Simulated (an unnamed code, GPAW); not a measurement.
# Geometry or basis: what sets the conductance of hydroquinonedithiol between two Ir chains

Wanted: T(E) of hydroquinonedithiol between two Ir chains at a relaxed geometry in two programs, beside the unrelaxed structure.

Main program and level: GPAW 26.7.0 and the unnamed code; unnamed-code plane waves; relaxation of the junction with the lead ends held; PAW set soft_1, in the first sound run; inputs show where later runs differ.

This is a report of a sequence of runs, with most program output left out.

## 1. The starting structure

The cell holds 30 atoms: 16 Ir, 2 S, 4 H, 6 C and 2 O. Cell: a = 12.551 Å, b = 9.000 Å, c = 43.639 Å, α = 90.0°, β = 90.0°, γ = 90.0°. Regions: left lead, 8 atoms (8 Ir); channel, 14 atoms (2 S, 4 H, 6 C and 2 O); right lead, 8 atoms (8 Ir). Vacuum lies along a and b. The structure is stacked along c, and the current runs across the ab planes.

## 2. Relaxation

Transmission follows bond lengths closely, so the atoms between the held lead ends are relaxed first, from a slightly shaken start that lets symmetry break.

Contents of input.yaml:

```yaml
crystal:
  lattice:
    - [12.5511085204, 0.0, 0.0]
    - [0.0, 9.0, 0.0]
    - [0.0, 0.0, 43.6391623855]
  atoms:
    - { symbol: Ir, position: [0.5, 0.5, 0.0263524765] }
    - { symbol: Ir, position: [0.5, 0.5, 0.0790574294] }
    - { symbol: Ir, position: [0.5, 0.5, 0.1317623824] }
    - { symbol: Ir, position: [0.5, 0.5, 0.1844673353] }
    - { symbol: Ir, position: [0.5, 0.5, 0.2371722882] }
    - { symbol: Ir, position: [0.5, 0.5, 0.2898772412] }
    - { symbol: Ir, position: [0.50376375, 0.5024776113, 0.3419154383] }
    - { symbol: Ir, position: [0.4994932612, 0.4990442336, 0.3969112059] }
[... 18 atom lines left out ...]
    - { symbol: Ir, position: [0.5, 0.5, 0.8155326647] }
    - { symbol: Ir, position: [0.5, 0.5, 0.8682376176] }
    - { symbol: Ir, position: [0.5, 0.5, 0.9209425706] }
    - { symbol: Ir, position: [0.5, 0.5, 0.9736475235] }
kpoints:
  mp_grid: { grid: [1, 1, 2] }
hamiltonian:
  xc: pbe
  pseudopotentials: { kind: paw, paw: { folder: soft_1 } }
scf:
  occupations: { method: fermi_dirac, width: 0.1 }
relax:
  f_tol: 0.03
  max_steps: 80
  constraints: [{ sites: [0, 1, 2, 3, 4, 5, 24, 25, 26, 27, 28, 29] }]
```

Command:

```
dft run input.yaml --threads 4 --pin off --max-ram 8192MiB --backend cpu --events-out ev --progress --plain --runs-dir out
```

Run time: 10 min. Hardware: 4 threads of Arm Neoverse V2, shared host; peak memory 5.6 GiB; 40 min of CPU time.

This run has no spin polarisation, although Ir can carry a moment.

Step by step:

| step | energy less that of the first step (eV) | largest force component (eV/Å) |
| --- | --- | --- |
| 1 | 0.0000 | 4.8196 |
| 2 | -0.9905 | 2.4003 |
| 3 | -1.4738 | 0.8630 |
| 4 | -1.8035 | 0.5322 |
| 5 | -2.0990 | 0.5397 |
| 6 | -2.3780 | 0.3397 |
| 7 | -2.5818 | 0.2033 |
| 8 | -2.7087 | 0.1577 |
| 9 | -2.7209 | 0.0952 |
| 10 | -2.7243 | 0.0334 |
| 11 | -2.7260 | 0.0415 |
| 12 | -2.7270 | 0.0406 |
| 13 | -2.7286 | 0.0376 |
| 14 | -2.7305 | 0.0756 |
| 15 | -2.7319 | 0.0680 |
| 16 | -2.7339 | 0.0514 |
| 17 | -2.7347 | 0.0518 |
| 18 | -2.7352 | 0.0287 |
| 19 | -2.7352 | 0.0288 |
| 20 | -2.7353 | 0.0321 |
| 21 | -2.7354 | 0.0243 |
| 22 | -2.7354 | 0.0243 |

The atoms that moved most (Å):

| atom | dx | dy | dz | length |
| --- | --- | --- | --- | --- |
| Ir7 | -1.147 | -0.005 | -0.234 | 1.171 |
| Ir24 | 1.100 | 0.024 | 0.250 | 1.128 |
| H18 | -0.182 | -0.739 | 0.529 | 0.926 |
| H13 | 0.201 | -0.727 | -0.531 | 0.922 |
| O17 | -0.035 | -0.748 | 0.521 | 0.912 |
| H21 | -0.375 | -0.738 | -0.297 | 0.880 |
| S9 | 0.393 | -0.763 | -0.186 | 0.879 |
| H10 | 0.343 | -0.750 | 0.280 | 0.871 |

This step gave:

```
free energy         : -195436.9864 eV
smearing term TS    : 1.558 eV
symmetry operations : 1
```

The relaxation lowered the energy of the cell by 2.74 eV.

## 3. Plane waves, PBE

Plane waves give the reference curve, free of the bias of atom-centred orbitals.

This step: unnamed-code plane waves; Landauer transmission by layers, zero bias; PAW set soft_1 (unnamed code).

Contents of input.yaml:

```yaml
crystal:
  lattice:
    - [12.5511085204, 0.0, 0.0]
    - [0.0, 9.0, 0.0]
    - [0.0, 0.0, 43.6391623855]
  atoms:
    - { symbol: Ir, position: [0.5, 0.5, 0.0263524765] }
    - { symbol: Ir, position: [0.5, 0.5, 0.0790574294] }
    - { symbol: Ir, position: [0.5, 0.5, 0.1317623824] }
    - { symbol: Ir, position: [0.5, 0.5, 0.1844673353] }
    - { symbol: Ir, position: [0.5, 0.5, 0.2371722882] }
    - { symbol: Ir, position: [0.5, 0.5, 0.2898772412] }
    - { symbol: Ir, position: [0.4123841123, 0.5019164865, 0.3365544092] }
    - { symbol: Ir, position: [0.4851805645, 0.5011905134, 0.3846965061] }
[... 18 atom lines left out ...]
    - { symbol: Ir, position: [0.5, 0.5, 0.8155326647] }
    - { symbol: Ir, position: [0.5, 0.5, 0.8682376176] }
    - { symbol: Ir, position: [0.5, 0.5, 0.9209425706] }
    - { symbol: Ir, position: [0.5, 0.5, 0.9736475235] }
kpoints:
  mp_grid: { grid: [1, 1, 2] }
hamiltonian:
  xc: pbe
  pseudopotentials: { kind: paw, paw: { folder: soft_1 } }
scf:
  occupations: { method: fermi_dirac, width: 0.1 }
output:
  transmission:
    leads: [[0, 1]]
    e_range: [-2, 2]
    de: 0.025
    kmesh: [1, 1]
    reduced_basis: true
  write_potential: true
  write_density: true
  volumetric_format: npy
  elf: true
```

It took 1.6 h on 4 threads; peak memory 6.5 GiB.

This step gave:

```yaml
lead_level: 0 eV from the Fermi level
transmission_at_the_fermi_level_one_spin: 0.8971
open_channels_of_the_lead_at_the_fermi_level_one_spin: 6
step_of_the_potential_along_the_lead: 12.9 meV
offset_of_the_lead: 0 Å
filling_of_the_lead_less_its_bulk_value_in_size: 8.3 meV
conductance: 0.9207 G₀
```

One spin. Transmission, zone mean against energy, zero at the Fermi level:

| energy (eV) | transmission, zone mean |
| --- | --- |
| -2.000 | 0.892 |
| -1.900 | 0.837 |
| -1.800 | 0.823 |
| -1.700 | 0.885 |
| -1.600 | 0.995 |
| -1.575 | 1.00 |
| -1.500 | 0.859 |
| -1.400 | 0.352 |
| -1.300 | 0.0829 |
| -1.200 | 0.0327 |
| -1.100 | 0.0225 |
| -1.000 | 0.0138 |
| -0.900 | 0.0291 |
| -0.800 | 0.0400 |
| -0.700 | 0.231 |
| -0.650 | 1.01 |
| -0.600 | 0.774 |
| -0.500 | 0.512 |
| -0.400 | 0.573 |
| -0.300 | 0.813 |
| -0.200 | 0.999 |
| -0.175 | 1.00 |
| -0.100 | 0.960 |
| 0.000 | 0.897 |
| 0.100 | 0.945 |
| 0.200 | 0.870 |
| 0.300 | 0.998 |
| 0.400 | 0.864 |
| 0.500 | 0.783 |
| 0.600 | 1.00 |
| 0.700 | 0.332 |
| 0.800 | 0.0714 |
| 0.900 | 0.0246 |
| 1.000 | 0.0117 |
| 1.100 | 0.00724 |
| 1.200 | 0.00532 |
| 1.300 | 0.00442 |
| 1.400 | 0.00395 |
| 1.500 | 0.00367 |
| 1.600 | 0.00343 |
| 1.700 | 0.00313 |
| 1.800 | 0.00274 |
| 1.900 | 0.00224 |
| 2.000 | 0.00165 |

One spin. The open channels, zone mean by energy, zero at the Fermi level:

| energy (eV) | open channels, zone mean |
| --- | --- |
| -2.000 | 3 |
| -1.800 | 4 |
| -1.600 | 4 |
| -1.400 | 6 |
| -1.200 | 6 |
| -1.000 | 6 |
| -0.800 | 6 |
| -0.600 | 6 |
| -0.400 | 6 |
| -0.200 | 6 |
| 0.000 | 6 |
| 0.200 | 4 |
| 0.400 | 4 |
| 0.600 | 4 |
| 0.800 | 4 |
| 1.000 | 3 |
| 1.200 | 3 |
| 1.400 | 3 |
| 1.600 | 3 |
| 1.800 | 3 |
| 2.000 | 3 |

Crystal 0, spin -, k parallel (0, 0); distinct values, listed up to 1.5 1/Å. Im kz of the slowest decaying states against energy, zero at the Fermi level:

| energy (eV) | decay 1 (Å⁻¹) | decay 2 (Å⁻¹) | decay 3 (Å⁻¹) | decay 4 (Å⁻¹) |
| --- | --- | --- | --- | --- |
| -2.000 | 0.0187 | 0.549 | 0.549 | 1.31 |
| -1.800 | 0.446 | 0.446 | 1.29 | 1.31 |
| -1.600 | 0.301 | 0.302 | 1.27 | 1.29 |
| -1.400 | 1.25 | 1.27 | 1.34 | 1.42 |
| -1.200 | 1.23 | 1.25 | 1.32 | 1.40 |
| -1.000 | 1.20 | 1.23 | 1.30 | 1.38 |
| -0.800 | 1.18 | 1.21 | 1.28 | 1.36 |
| -0.600 | 1.16 | 1.19 | 1.26 | 1.34 |
| -0.400 | 1.14 | 1.17 | 1.23 | 1.32 |
| -0.200 | 1.12 | 1.14 | 1.21 | 1.30 |
| 0.000 | 1.09 | 1.12 | 1.19 | 1.28 |
| 0.200 | 0.246 | 0.246 | 1.07 | 1.10 |
| 0.400 | 0.368 | 0.368 | 1.04 | 1.08 |
| 0.600 | 0.451 | 1.02 | 1.05 | 1.12 |
| 0.800 | 0.515 | 0.994 | 1.03 | 1.10 |
| 1.000 | 0.101 | 0.567 | 0.968 | 1.00 |
| 1.200 | 0.200 | 0.611 | 0.942 | 0.977 |
| 1.400 | 0.260 | 0.648 | 0.915 | 0.952 |
| 1.600 | 0.305 | 0.681 | 0.887 | 0.926 |
| 1.800 | 0.341 | 0.709 | 0.709 | 0.859 |
| 2.000 | 0.372 | 0.735 | 0.735 | 0.831 |

Crystal 0, spin -, k parallel (0, 0). The Re kz of states that move upwards by energy, zero at the Fermi level:

| energy (eV) | channel 1 (Å⁻¹) | channel 2 (Å⁻¹) | channel 3 (Å⁻¹) | channel 4 (Å⁻¹) | channel 5 (Å⁻¹) | channel 6 (Å⁻¹) |
| --- | --- | --- | --- | --- | --- | --- |
| -2.0000 | -0.681 | -0.680 | 0.707 | - | - | - |
| -1.7500 | -0.640 | -0.639 | 0.293 | 0.728 | - | - |
| -1.5000 | -0.601 | -0.600 | 0.416 | 0.750 | - | - |
| -1.2500 | -0.562 | -0.561 | 0.339 | 0.339 | 0.511 | 0.772 |
| -1.0000 | -0.525 | -0.524 | 0.528 | 0.528 | 0.592 | 0.796 |
| -0.7500 | -0.488 | -0.487 | 0.662 | 0.682 | 0.682 | 0.823 |
| -0.5000 | -0.452 | -0.451 | 0.722 | 0.828 | 0.828 | 0.856 |
| -0.2500 | -0.416 | -0.415 | 0.770 | 0.898 | 0.985 | 0.985 |
| 0.0000 | -0.380 | -0.379 | 0.806 | 0.952 | 1.21 | 1.21 |
| 0.2500 | -0.344 | -0.343 | 0.835 | 1.02 | - | - |
| 0.5000 | -0.307 | -0.306 | 0.860 | 1.09 | - | - |
| 0.7500 | -0.271 | -0.269 | 0.881 | 1.19 | - | - |
| 1.0000 | -0.233 | -0.232 | 0.902 | - | - | - |
| 1.2500 | -0.194 | -0.193 | 0.922 | - | - | - |
| 1.5000 | -0.153 | -0.151 | 0.941 | - | - | - |
| 1.7500 | -0.108 | -0.106 | 0.960 | - | - | - |
| 2.0000 | -0.0493 | -0.0465 | 0.980 | - | - | - |

The electrostatic potential energy of an electron (with the applied field's), less the Fermi level, planar mean oscillates, so the rows of the table below give means over windows of 2.18 Å about each position, cut where the curve ends. Its first 14 maxima inside the range that stand out by 2 % of the span (Å: eV): 2.3: 5.39, 4.7: 5.37, 6.8: 5.35, 9.2: 5.31, 11.5: 5.22, 13.7: 4.85, 15.7: 4.88, 17.9: 4.83, 19.6: 4.52, 21.7: 3.60, 24.0: 4.52, 25.7: 4.83, 27.9: 4.87, 30.0: 4.85. Its first 14 minima: 1.2: 4.04, 3.5: 4.02, 5.8: 4.02, 8.0: 3.99, 10.3: 3.92, 12.7: 3.78, 14.7: 3.69, 16.9: 3.68, 18.9: 4.11, 20.9: 3.42, 22.7: 3.42, 24.7: 4.11, 26.9: 3.68, 28.9: 3.69.

Electrostatic potential energy of an electron (with the applied field's), less the Fermi level, planar mean against z; means over each step:

| z (Å) | electrostatic potential energy of an electron (with the applied field's), less the Fermi level, planar mean (eV) |
| --- | --- |
| 1.09 | 4.67 |
| 3.27 | 4.66 |
| 5.45 | 4.66 |
| 7.63 | 4.64 |
| 9.81 | 4.60 |
| 11.99 | 4.51 |
| 14.17 | 4.24 |
| 16.35 | 4.24 |
| 18.53 | 4.42 |
| 20.71 | 3.69 |
| 22.89 | 3.67 |
| 25.07 | 4.42 |
| 27.25 | 4.24 |
| 29.43 | 4.24 |
| 31.61 | 4.50 |
| 33.79 | 4.60 |
| 35.97 | 4.64 |
| 38.15 | 4.66 |
| 40.33 | 4.66 |
| 42.51 | 4.64 |

The valence density, planar mean oscillates, so the rows of the table below give means over windows of 1 Å about each position, cut where the curve ends. Its first 14 maxima inside the range that stand out by 2 % of the span (Å: e/Å³): 1.2: 0.130, 3.5: 0.129, 5.8: 0.128, 8.0: 0.129, 10.3: 0.130, 12.7: 0.129, 14.7: 0.130, 16.7: 0.130, 18.6: 0.0337, 21.2: 0.119, 22.4: 0.119, 25.0: 0.0337, 26.9: 0.130, 28.9: 0.130. Its first 14 minima: 2.3: 0.0199, 4.7: 0.0200, 6.8: 0.0202, 9.2: 0.0199, 11.5: 0.0201, 13.7: 0.0263, 15.7: 0.0246, 17.9: 0.0219, 19.5: 0.0296, 21.8: 0.0909, 24.1: 0.0296, 25.7: 0.0220, 27.9: 0.0246, 30.0: 0.0264.

The valence density, planar mean by z; means over each step:

| z (Å) | valence density, planar mean (e/Å³) |
| --- | --- |
| 0 | 0.0282 |
| 1 | 0.102 |
| 2 | 0.0392 |
| 3 | 0.0774 |
| 4 | 0.0668 |
| 5 | 0.0471 |
| 6 | 0.0956 |
| 7 | 0.0294 |
| 8 | 0.105 |
| 9 | 0.0332 |
| 10 | 0.0873 |
| 11 | 0.0565 |
| 12 | 0.0567 |
| 13 | 0.0890 |
| 14 | 0.0566 |
| 15 | 0.0919 |
| 16 | 0.0475 |
| 17 | 0.0994 |
| 18 | 0.0274 |
| 19 | 0.0325 |
| 20 | 0.0477 |
| 21 | 0.101 |
| 22 | 0.104 |
| 23 | 0.0835 |
| 24 | 0.0356 |
| 25 | 0.0322 |
| 26 | 0.0396 |
| 27 | 0.104 |
| 28 | 0.0383 |
| 29 | 0.107 |
| 30 | 0.0410 |
| 31 | 0.106 |
| 32 | 0.0309 |
| 33 | 0.0924 |
| 34 | 0.0507 |
| 35 | 0.0627 |
| 36 | 0.0814 |
| 37 | 0.0364 |
| 38 | 0.103 |
| 39 | 0.0283 |
| 40 | 0.0994 |
| 41 | 0.0421 |
| 42 | 0.0733 |
| 43 | 0.0713 |

Electrostatic potential energy in the ca plane at fractional y = 0.500, with atoms of Ir and S and H and C and O within 0.2 Å of it. With pseudopotentials it is smooth inside the atoms' cores, unlike the true potential.

Values in eV, 13 rows by 16 columns, each cell a mean:
```
  1   1   1   1   1   1   1   1   1   1   1   1   2   2   2   2
  1   1   1   2   2   1   1   1   1   1   1   1   1   2   2   2
  1   1   1   2  -1  -2  -1   1   1   1   1   1   1   2   2   2
  1   0   0   0 -35 -32  -5   0   1   1   0  -1   0   1   2   2
  1  -1 -21 -12 -41 -10 -13 -22  -2  -1 -15 -36  -7   1   1   1
 -1  -1 -22 -41 -33 -35 -29 -39 -23 -36 -31 -57 -21 -28  -7 -26
-11 -12 -35 -21  -8 -37  -9  -6 -33 -54 -11  -9 -28 -59 -26 -58
-29 -40 -21 -37 -35 -43  -4   0  -4  -7   0   1  -5 -17  -5 -15
 -7 -13  -6 -34 -16 -11  -9   1   1   1   1   1   1   1   1   1
  1  -1 -19 -34  -7   1   0   1   1   1   1   2   1   1   2   2
  1   0  -1   0   2   2   1   1   1   1   1   2   2   2   2   2
  1   1   1   1   2   2   1   1   1   1   1   2   2   2   2   2
  1   1   1   1   1   1   1   1   1   1   1   2   2   2   2   2
```
Columns run along c (16.0 Å, from fractional 0.41 to 0.78 of the cell; values clipped at the 3rd and 97th percentile), rows up along a (12.6 Å). Atoms in or near the plane, at fractional coordinates: S at (0.43, 0.41), H at (0.46, 0.64), C at (0.47, 0.47), C at (0.48, 0.58), H at (0.47, 0.27), O at (0.49, 0.29), C at (0.49, 0.39), C at (0.51, 0.61), O at (0.51, 0.71), H at (0.53, 0.73), C at (0.52, 0.42), C at (0.53, 0.53), H at (0.54, 0.36), S at (0.57, 0.59) and more.

Valence density in the ca plane at fractional y = 0.500, with atoms of Ir and S and H and C and O within 0.2 Å of it. It is the smooth field of the valence electrons, not physical close to the nuclei.

Ten steps, logarithmic in the rise over the least value, from '0' (0.0 e/Å³) to '9' (8.8 e/Å³), each cell a mean:
```
00000000000000000000000000000000000000000000
00000000000000000000000000000000000000000000
00000000000000000000000000000000000000000000
00000000000000000000000000000000000000000000
00000000000000000000000000000000012210000000
00000000000000000000000000000000246654210000
00000000000000000000000000000001369976421110
00000000000000000000000000023322367764223332
01100000100000000000000000136654566642235554
23322223331100000122210000135666666654455445
67764457864211112356642110124666555666655555
89985589996433333689974322235665323566644444
89975579986567765799975454456665434566432112
56643346654689985577755554555666666666421000
22211112223589984333334555543356666666641000
00000000011356652111112345432246654345531000
00000000000112211000000122223578863111110000
00000000000000000000000000013578863100000000
00000000000000000000000000001234431000000000
00000000000000000000000000000000100000000000
00000000000000000000000000000000000000000000
00000000000000000000000000000000000000000000
00000000000000000000000000000000000000000000
00000000000000000000000000000000000000000000
```
Columns run along c (16.0 Å, from fractional 0.22 to 0.59 of the cell), rows up along a (12.6 Å). Atoms in or near the plane, at fractional coordinates: Ir at (0.24, 0.50), Ir at (0.29, 0.50), Ir at (0.34, 0.41), Ir at (0.38, 0.49), S at (0.43, 0.41), H at (0.46, 0.64), C at (0.47, 0.47), C at (0.48, 0.58), H at (0.47, 0.27), O at (0.49, 0.29), C at (0.49, 0.39), C at (0.51, 0.61), O at (0.51, 0.71), H at (0.53, 0.73) and more.

ELF in the ca plane at fractional y = 0.500, with atoms of Ir and S and H and C and O within 0.2 Å of it. It is the smooth field of the valence electrons, not physical close to the nuclei.

Ten even steps from '0' (0.00 × 1e-1) to '9' (9.97 × 1e-1), each cell a mean:
```
00000000000000000000000000000000000000000000
00000000000000000000000000000000000000000000
00000000000000000000000000000000000000000000
00000000000000000111000000000000000000000000
00000000000000001455421100000000000000000000
00000000000010002688767730011000000001110000
00000000000576300586479842464100000112221000
00011100001899940157665326997310111123332111
01122210001899985544541148887522333235553222
11233321000378844862585465115633444345454343
22245431110014643655773587347535554345554345
42355553354335787301453466676345454344443355
43455553686676126323578631233235553234332355
53445534741487579558514641001123443112111234
53344334643563256138758997100012332110001223
32223213789961136753259999400001221100000111
21111001588624775574005999400000000000000000
11000000243128986787300254100000000000000000
00000000000014556787400000000000000000000000
00000000000000001343200000000000000000000000
00000000000000000000000000000000000000000000
00000000000000000000000000000000000000000000
00000000000000000000000000000000000000000000
00000000000000000000000000000000000000000000
```
Columns run along c (16.0 Å, from fractional 0.35 to 0.72 of the cell), rows up along a (12.6 Å). Atoms in or near the plane, at fractional coordinates: Ir at (0.38, 0.49), S at (0.43, 0.41), H at (0.46, 0.64), C at (0.47, 0.47), C at (0.48, 0.58), H at (0.47, 0.27), O at (0.49, 0.29), C at (0.49, 0.39), C at (0.51, 0.61), O at (0.51, 0.71), H at (0.53, 0.73), C at (0.52, 0.42), C at (0.53, 0.53), H at (0.54, 0.36) and more.

T at the Fermi level is 0.897 of 6 open channels a spin, without spin-orbit coupling, which is large for these atoms.

(Continued in part 2 of 3.)

[Logs are printed without paths, hosts, clocks, repeated set-up lines and the standing remarks that a program may print on its own settings, such as how far it seeks lower states.]

[Hosts, paths, dates, database ids (printed as entryN), source tags and the programs' standing remarks are cut or masked in the printed files.]
